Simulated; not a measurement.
Input and command of a plane-wave DFT calculation:

```yaml
crystal:
  lattice:
    - [5.0814274985, 0.0, 0.0]
    - [-2.5407137493, 4.4006453012, 0.0]
    - [0.0, 0.0, 16.6040778757]
  atoms:
    - { symbol: Cs, position: [0.0, 0.0, 0.0] }
    - { symbol: Br, position: [0.6666666667, 0.3333333333, 0.125] }
    - { symbol: Cs, position: [0.3333333333, 0.6666666667, 0.25] }
    - { symbol: Br, position: [0.6666666667, 0.3333333333, 0.375] }
    - { symbol: Cs, position: [0.0, 0.0, 0.5] }
    - { symbol: Br, position: [0.3333333333, 0.6666666667, 0.625] }
    - { symbol: Cs, position: [0.6666666667, 0.3333333333, 0.75] }
    - { symbol: Br, position: [0.3333333333, 0.6666666667, 0.875] }
basis:
  ecutwfc: 420
kpoints:
  mp_grid: { grid: [6, 6, 2] }
hamiltonian:
  xc: pbesol
scf:
  occupations: { method: gaussian, width: 0.02 }
output:
  forces: true
  stress: true
  eigenvalues: true
  populations: true
relax:
  adjacent_minimum: "off"
  f_tol: 0.01
  max_steps: 45
  cell: { stress_tol: 0.05 }
```

```bash
dft run input.yaml --threads 1 --pin off --max-ram 2560MiB --backend cpu --events-out ev --progress --plain --runs-dir out
```

Processor: Intel(R) Xeon(R) 6975P-C (Granite Rapids), 1 thread, on a host shared with other jobs.

How long does it run, and how much memory does it take?

About 29 s on 1 thread of Intel(R) Xeon(R) 6975P-C (Granite Rapids) (shared host), peak memory 0.75 GiB. It solves 40 bands at 14 k points (the mesh reduced by the symmetry that the task leaves, which can be less than the crystal's) with about 7287 plane waves (on the last cell), in 21 SCF iterations over 4 ionic steps.
